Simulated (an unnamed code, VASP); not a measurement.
# One calculation of CaO, two programs

```
Ca O
1.0
     3.30028    0.00000    0.00000
    -1.65014    2.85813    0.00000
     0.00000    0.00000    2.99863
Ca O
1 1
Direct
  0.66667 0.33333 0.00000
  0.33333 0.66667 0.50000
```

Alike in both runs: functional PBE; k mesh 9 × 9 × 8; occupations gaussian, width 0.02 eV; no spin polarisation.

The unnamed code relaxed the structure, and its values are those at the end. VASP's run is a single point on that final structure, the one shown.

|  | VASP | unnamed code |
| --- | --- | --- |
| version | VASP 6.6.1 | unnamed code |
| potentials or method | VASP PAW PBE potentials, release 64 (Ca_sv, O) | scalar-relativistic, plane waves, PAW |
| plane-wave cutoff (eV) | 520 | 420 |
| valence electrons in the cell | 16 | 16 |

```tsv
	VASP	unnamed code	unnamed code less VASP
gap on the k mesh at the Fermi level (eV)	3.32	3.33	+0.012
least direct gap on the mesh (eV)	3.32	3.33	+0.012
pressure (GPa)	0.5	0.0	-0.52
```

Caveats: an odd mesh through Γ misses points on the zone boundary, where band edges often lie.

Cost of the runs:

|  | unnamed code | VASP |
| --- | --- | --- |
| wall time | 4.1 s | not given |
| run on | 1 thread | 1 core |
| processor | Arm Neoverse V2 | Intel Xeon 6975P-C (Granite Rapids) |
| launch command | `dft run input.yaml --threads 1 --pin off --max-ram 2048MiB --backend cpu --events-out ev --progress --plain --runs-dir out` | `mpirun -np 1 vasp_std > vasp.out` |

Each run was timed once on a shared host, so it is rough. The unnamed code's time covers its whole relaxation, of 2 steps. The unnamed code was a development build. These times show the scale of the cost.
